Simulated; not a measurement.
## RbBr, a known structure type with other elements, at an estimated volume

```
Rb Br
1.0
     0.00000    3.45489    3.45489
     3.45489    0.00000    3.45489
     3.45489    3.45489    0.00000
Rb Br
1 1
Direct
  0.00000 0.00000 0.00000
  0.50000 0.50000 0.50000
```

Single point with PBE, no spin polarisation. Cutoff 420 eV, PAW datasets, 7×7×7 Γ-centred k mesh, fermi-dirac filling (width 0.0709 eV).

**Contacts.** Rb–Br at 3.45 Å: least valence density 0.07 e/Å³ and ELF 0.05 there, a closed-shell (ionic or weak) contact. These are pseudo-fields; inside the PAW spheres they differ from the all-electron ones.
**Charges.** Bader charges in e: Rb +0.83, Br -0.83. In the mean Rb gives up most and Br takes most.
**Band edges.** Within 0.7 eV of the edges, the states project mainly on Br p (96 %) below the gap and on Rb s (75 %) and Br s (17 %) above it.
**Electronic structure.** The gap is 4.30 eV, direct at the points sampled.
**Stress.** The pressure is 0.6 GPa (compression positive), so with the atoms held at these fractions the cell would first expand.

Origin: a known structure type with other elements, at an estimated volume, so it need not be a known compound.

Run time: the run behind this (2 atoms in its input, 3 SCF iterations) took 7.3 s (wall time) on one thread (processor not recorded). The program was a development build.
